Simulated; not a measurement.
Crystal: CuTe.

```
CELL_PARAMETERS angstrom
3.47530 0.00000 0.00000
0.00000 3.47530 0.00000
0.00000 0.00000 3.47530
ATOMIC_POSITIONS crystal
Cu 0.00000 0.00000 0.00000
Te 0.50000 0.50000 0.50000
```

The cell comes from a database or a generator and needn't be the stable form of this composition.

Base run:

```yaml
Program: an electronic-structure code
Functional: PBE
Potentials_or_basis: all-electron LAPW, scalar-relativistic
Cutoff: 202 eV (chosen from the basis error)
Basis_error_allowed: 0.001 eV/atom
k_mesh: 6 × 6 × 6
Occupations: gaussian, width 0.05 eV
Spin: collinear spin, random start
Starting_moments: "[-0.04, 0.0] μB"
Hubbard_terms: Cu d U = 5 eV
```

Its results: band gap on the k mesh none (metal or under the smearing width); pressure 0.0 GPa; net moment 0.00 μB per cell.

Q: The run is repeated on the same cell with these changes: hubbard terms from Cu d U = 5 eV to Cu d U = 8 eV; moments at the start from [-0.04, 0.0] to [-0.45, 0.0]. What comes out?

A: Band gap on the k mesh none (metal or under the smearing width); pressure 1.0 GPa; net moment 0.00 μB per cell.

Caveats: the k mesh is thin for a metal, which can move the energy by tens of meV per atom; U is the effective U less J, on atomic orbitals that reach past the spheres; the U is typed as a test and isn't derived for this compound; the starting moments weren't kept.

Timing: of two timed runs behind this (PBE+U single point; inputs of 2 atoms), the shorter needed 20 s of wall time and the longer 21 s, on one thread of Arm Neoverse V2. Launch command: `dft run input.yaml --threads 1 --pin off --max-ram 3072MiB --backend cpu --events-out ev --progress --plain --runs-dir out`. The hosts were shared, and the program was a development build.
